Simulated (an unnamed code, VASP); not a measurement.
GaSbH2 in VASP and in the unnamed code

INCAR

```
SYSTEM = GaSbH2
PREC = Accurate ; ENCUT = 520
EDIFF = 1E-6 ; ISMEAR = 0
SIGMA = 0.02 ; LREAL = .False.
LASPH = .True. ; NELM = 100
ALGO = Normal ; ISIF = 2
LWAVE = .False. ; LCHARG = .False.
LDIPOL = .True. ; IDIPOL = 3
DIPOL = 0.5 0.5 0.499 ; GGA = PE
IVDW = 12 ; IBRION = 2
NSW = 60 ; EDIFFG = -0.01
```

KPOINTS

```
regular mesh
0
Gamma
  9 9 1
  0 0 0
```

File POSCAR:

```
GaSbH2
1.0
    4.2828576600      0.0000000000      0.0000000000
   -2.1414288300      3.7090635344      0.0000000000
    0.0000000000      0.0000000000     32.0000000000
Ga Sb H
1 1 2
Direct
    0.3333333333      0.6666666667      0.5127250611
    0.6666666667      0.3333333333      0.4868942448
    0.3333333333      0.6666666667      0.5616060360
    0.6666666667      0.3333333333      0.4334621580
```

Input for the unnamed code:

```yaml
crystal:
  lattice:
    - [4.28285766, 0.0, 0.0]
    - [-2.14142883, 3.7090635344, 0.0]
    - [0.0, 0.0, 32.0]
  atoms:
    - { symbol: Ga, position: [0.3333333333, 0.6666666667, 0.5127250611] }
    - { symbol: Sb, position: [0.6666666667, 0.3333333333, 0.4868942448] }
    - { symbol: H, position: [0.3333333333, 0.6666666667, 0.561606036] }
    - { symbol: H, position: [0.6666666667, 0.3333333333, 0.433462158] }
  periodic: [true, true, false]
basis:
  ecutwfc: 420
kpoints:
  mp_grid: { grid: [9, 9, 1] }
  band_path:
    path:
      - [0, 0, 0]
      - [0.5, 0, 0]
      - [0.333333333333, 0.333333333333, 0]
      - [0, 0, 0]
    npoints: 8
hamiltonian:
  xc: pbe
  dispersion: d3bj
scf:
  occupations: { method: gaussian, width: 0.02 }
output:
  forces: true
  stress: true
  eigenvalues: true
relax:
  adjacent_minimum: "off"
  f_tol: 0.01
  max_steps: 40
```

Change from the starting cell: biaxial strain -0.020, atoms relaxed.

Alike in both runs: task relaxation of the atoms; functional PBE; dispersion D3(BJ); k mesh 9 × 9 × 1; occupations gaussian, width 0.02 eV; no spin polarisation.

|  | VASP | unnamed code |
| --- | --- | --- |
| version | VASP 6.6.1 | unnamed code |
| potentials or method | VASP PAW PBE potentials, release 64 (Ga_d, Sb, H) | scalar-relativistic, plane waves, PAW |
| plane-wave cutoff (eV) | 520 | 420 |
| valence electrons in the cell | 20 | 30 |

```csv
,VASP,unnamed code,unnamed code less VASP
"gap on the k mesh at the Fermi level, each at its own relaxed structure (eV)",1.49,1.49,-0.003
energy change over the relaxation (meV/atom),-1,-1,+0.1
```

The two sets of potentials don't hold the same shells in valence. The unnamed code warned: «stress_scf_threshold_loose».

Caveats: spin-orbit coupling is left out, which moves the levels of the heavy elements.
